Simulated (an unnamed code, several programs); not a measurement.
An ordered 4-atom cell of ZnCdSe2 on the zincblende lattice (P-4m2), relaxed with r2SCAN in the unnamed code (plane waves, PAW): space group P-4m2 (No. 115), tetragonal; a = 4.151 Å, c = 5.955 Å in the conventional setting, 25.65 Å³ an atom. Zn has 4 Se at 2.47 Å; Se has 2 Zn at 2.47 Å and 2 Cd at 2.64 Å; Cd has 4 Se at 2.64 Å. The cell was then scaled with its shape and fractional coordinates held, which makes it stiffer than a relaxed compression. Values at 0 K without nuclear motion; spin polarisation is off, and the phase may be a hypothetical one.

| V (Å³/atom) | E (meV/atom) |
| --- | --- |
| 24.108 | 18.57 |
| 25.646 | 0.00 |
| 26.416 | 4.01 |
| 27.185 | 15.11 |

(1) Pass a cubic E = c₀ + c₁u + c₂u² + c₃u³, with u = V − 25.839 Å³, through these points.

(2) Where is the minimum, and what bulk modulus follows?

(3) Predict the energy and the pressure at the withheld volume, 24.877 Å³.

## Answers

(1) c₀ = 0.26, c₁ = +2.709, c₂ = 6.834, c₃ = -0.4851 (meV and Å³).

(2) dE/du = 0 at u = -0.194, so V₀ = 25.64 Å³. B = V₀ d²E/dV² = 25.64 × (2c₂ + 6c₃u) = 25.64 × 14.234 = 365 meV/Å³, and 1 meV/Å³ is 0.16022 GPa: 58 GPa. A third-order Birch-Murnaghan fit to all five points gives 25.64 Å³ and 58 GPa.

(3) With u = -0.962: E ≈ 4.41 meV and P = −dE/dV ≈ +1.89 GPa. The run gives 4.36 meV and, from its stress, +1.88 GPa.

Cost: 5 of the runs behind this (r2SCAN single point; inputs of 4 atoms) needed 12 to 14 s of wall time each (median 13 s), on 2 threads of Arm Neoverse V1. Launch command: `dft run input.yaml --threads 2 --pin off --max-ram 2764MiB --backend cpu --events-out ev --progress --plain --runs-dir out`. The hosts were shared, and the unnamed code was a development build.
